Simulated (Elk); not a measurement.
# One input, then a changed one: Au (fcc type)

First run: DFT, PBE, all-electron APW+lo, Dirac cores, scalar-relativistic bands (Elk 11.2.3 with local patches).

Command: `OMP_NUM_THREADS=2 elk` It took 70 s on 2 threads of AMD EPYC 9R45 96-Core Processor (Zen 5) (shared host), peak memory 0.22 GiB.

```
tasks
  0
  10

xctype
  20

rgkmax
  7.0

gmaxvr
  12.0

lmaxapw
  8

lmaxo
  6

lmaxi
  3

nrmtscf
  1.5

nempty
  10

epspot
  1e-06

epsengy
  1e-05

maxscl
  120

lradstp
  4

swidth
  0.003

sppath
  './'

avec
  0.00000000000 7.85472903542 7.85472903542
  7.85472903542 0.00000000000 7.85472903542
  7.85472903542 7.85472903542 0.00000000000

atoms
  1
  'Au.in'
  8
  0.000000000000 0.000000000000 0.000000000000   0.000 0.000 0.000
  0.000000000000 0.000000000000 0.500000000000   0.000 0.000 0.000
  0.000000000000 0.500000000000 0.000000000000   0.000 0.000 0.000
  0.000000000000 0.500000000000 0.500000000000   0.000 0.000 0.000
  0.500000000000 0.000000000000 0.000000000000   0.000 0.000 0.000
  0.500000000000 0.000000000000 0.500000000000   0.000 0.000 0.000
  0.500000000000 0.500000000000 0.000000000000   0.000 0.000 0.000
  0.500000000000 0.500000000000 0.500000000000   0.000 0.000 0.000

ngridk
  6 6 6

wplot
  150 100 1
  -0.45 0.75
```

The cell is held at a set volume and isn't relaxed, so it needn't be at zero pressure.

It converges in 17 loops, with a charge error of 0.0062 e.

A second input differs as follows:

```diff
# blocks are written on one line here
-tasks: 0 | 10
+tasks: 0
-maxscl: 120
+maxscl: 4
-wplot: 150 100 1 | -0.45 0.75
```

What is wrong with it, and what does the program do?

The change was made to test too few loops. The run stops unconverged after 4 iterations. The log ends:
```
   atom 7                    :    77.64100623     (  0.2593551851E-03)
   atom 8                    :    77.64100623     (  0.2593551851E-03)
 total in muffin-tins        :    621.1280498
 total calculated charge     :    631.9937386
 total charge                :    632.0000000
 error                       :   0.6261366313E-02
┌──────────────────────────────┐
│ Self-consistent loop stopped │
└──────────────────────────────┘
Wrote STATE.OUT
```
